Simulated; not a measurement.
## Is this SrMgCl₄ structure stable?

It was reached by relaxing an invented guess, and it needn't be the stable form of this composition.

All numbers below come from DFT PBE, scalar-relativistic, plane waves, PAW. Cutoff 420 eV, Γ-centred 6×6×4 mesh (6-atom cell), Gaussian smearing of 0.02 eV, no spin polarisation.

```xyz
6
Lattice="5.0838 0.0000 0.0000 0.0000 5.0634 0.0000 -1.8929 0.0000 6.5808" Properties=species:S:1:pos:R:3 pbc="T T T"
Sr    1.5955    2.6922    3.2904
Mg    0.0000    4.2740    0.0000
Cl    1.5195    0.1271    1.5529
Cl   -0.9372    2.7172    5.0309
Cl    1.6714    0.1271    5.0279
Cl    4.1281    2.7172    1.5499
```

The zero of energy is the elements' standard structures at the same level (Cl₂ as a molecule); no fitted shifts are applied.

**Question.** These tests were run: energy against the elements; random kick, then relaxation without symmetry; phonons on a 2×1×1 q mesh; elastic tensor. What do they show?

**Answer.**

| test | result |
| --- | --- |
| energy against the elements | −2.144 eV/atom |
| random kick, then relaxation without symmetry | returns |
| phonons on a 2×1×1 q mesh | no imaginary mode on the mesh, but the interpolation dips to 66i cm⁻¹ between its points |
| elastic tensor | least eigenvalue 6 GPa |

It fails none of these tests outright. Whether a mixture of other phases lies lower isn't tested here. Undecided within the accuracy: phonons on a 2×1×1 q mesh.

The kick test ran on a coarse mesh. The run for the phonons used a 6×6×4 k mesh. The run for the elastic tensor used a 6×6×4 k mesh.

Wall-clock times, where recorded: PBE single point (6 atoms), 3.5 s; PBE cell relaxation (6 atoms), 13 s; PBE phonon run, 4.7 min; PBE elastic-constant run (6 atoms), 12 min. They ran on 4 threads of Intel Xeon Platinum 8488C (Sapphire Rapids). Launch command: `dft run input.yaml --threads 4 --pin off --max-ram 8192MiB --backend cpu --events-out ev --progress --plain --runs-dir out`. Each time covers all that its run computed. The hosts were shared, so the times are rough. The program was a development build.
